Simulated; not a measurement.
## Polymorphs of MgNi2S3

Level of theory: DFT PBE, scalar-relativistic, plane waves, PAW. All cells share a 420 eV cutoff and Γ-centred k meshes spaced at most about 0.3 Å⁻¹ (about 0.25 or finer for metals, 2π included). Spin is collinear in cells that carry moments; the others ran without spin or lost their moments.

The zero of energy is the elements' standard structures at the same level; no fitted shifts are applied.

These are static total energies at zero pressure. Larger cells and other orderings weren't all tried, so the list isn't exhaustive. For metals, differences of a few meV/atom aren't resolved. Kohn–Sham gaps at this level usually fall short of measured ones. No Hubbard U is applied to the 3d shell of Ni. The reference form of S is held partly by dispersion forces, which this level lacks. The magnetic state reached may not be the lowest.

Invented guesses were relaxed alike, and ends that match in structure, energy and magnetic state were merged. ΔE counts from the first row. Coordination counts S atoms around Mg and Ni (those within 1.25 times the shortest such distance or 1.15 times the sum of covalent radii). The ends were matched against large subsets of the Crystallography Open Database and the Materials Project, so a missing match doesn't prove that a structure is unreported.

```json
{"#": "1", "reached from": "Mg and Ni ordered on nickel arsenide sites", "type and space group": "P6_3/mmc (No. 194)", "atoms": "12", "Å³/atom": "15.1", "coordination": "Mg 6, Ni 6", "ΔE (meV/atom)": "0", "gap on mesh (eV)": "0.28", "moments": "opposed, 0.9 μB", "in databases": "no match"}
{"#": "2", "reached from": "Mg and Ni ordered on nickel arsenide sites", "type and space group": "P6_3/mmc (No. 194)", "atoms": "12", "Å³/atom": "14.9", "coordination": "Mg 6, Ni 6", "ΔE (meV/atom)": "29", "gap on mesh (eV)": "0.00", "moments": "none", "in databases": "no match"}
{"#": "3", "reached from": "Mg and Ni ordered on rock salt sites", "type and space group": "I4/mmm (No. 139)", "atoms": "6", "Å³/atom": "14.7", "coordination": "Mg 6, Ni 6", "ΔE (meV/atom)": "45", "gap on mesh (eV)": "0.00", "moments": "none", "in databases": "no match"}
{"#": "4", "reached from": "Mg and Ni ordered on rock salt sites", "type and space group": "P-3m1 (No. 164)", "atoms": "6", "Å³/atom": "14.7", "coordination": "Mg 6, Ni 6", "ΔE (meV/atom)": "55", "gap on mesh (eV)": "0.00", "moments": "none", "in databases": "no match"}
```

The lowest: Space group P6_3/mmc (No. 194), hexagonal, a = 3.549 Å, c = 16.618 Å. Around Mg lie 6 S at 2.59 Å and 2 Ni at 2.84 Å; Ni has 6 S at 2.41–2.43 Å, 1 Ni at 2.62 Å and 1 Mg at 2.84 Å; S on a site of symmetry 3m is surrounded by 3 Ni at 2.41 Å and 3 Mg at 2.59 Å; S on a site of symmetry -6m2 is surrounded by 6 Ni at 2.43 Å. Its energy over the elements is −0.579 eV/atom. A negative formation energy is needed for stability but isn't enough: competing phases decide. An observed structure of this formula, if there is one, may be missing.

```
Mg Ni S
1.0
     3.54948    0.00000    0.00000
    -1.77474    3.07394    0.00000
     0.00000    0.00000   16.61762
Mg Ni S
2 4 6
Direct
  0.00000 0.00000 0.50000
  0.00000 0.00000 0.00000
  0.00000 0.00000 0.17114
  0.00000 0.00000 0.67114
  0.00000 0.00000 0.82886
  0.00000 0.00000 0.32886
  0.33333 0.66667 0.90470
  0.33333 0.66667 0.25000
  0.33333 0.66667 0.59530
  0.66667 0.33333 0.09530
  0.66667 0.33333 0.40470
  0.66667 0.33333 0.75000
```

The second: Space group P6_3/mmc (No. 194), hexagonal, a = 3.537 Å, c = 16.455 Å. Mg is surrounded by 6 S at 2.59 Å and 2 Ni at 2.83 Å; around Ni lie 6 S at 2.38–2.41 Å, 1 Ni at 2.58 Å and 1 Mg at 2.83 Å; S on a site of symmetry -6m2 has 6 Ni at 2.41 Å; S on a site of symmetry 3m is surrounded by 3 Ni at 2.38 Å and 3 Mg at 2.59 Å. Counting S atoms around Mg and Ni, the first and the second both have Mg 6, Ni 6. The first is the arrangement of the second with opposed moments near 0.9 μB. Shaken at random and relaxed again, row 4 came back. Cells without such a test can be saddle points. Some candidate types were left out of the draw beforehand, so a known form may be missing.
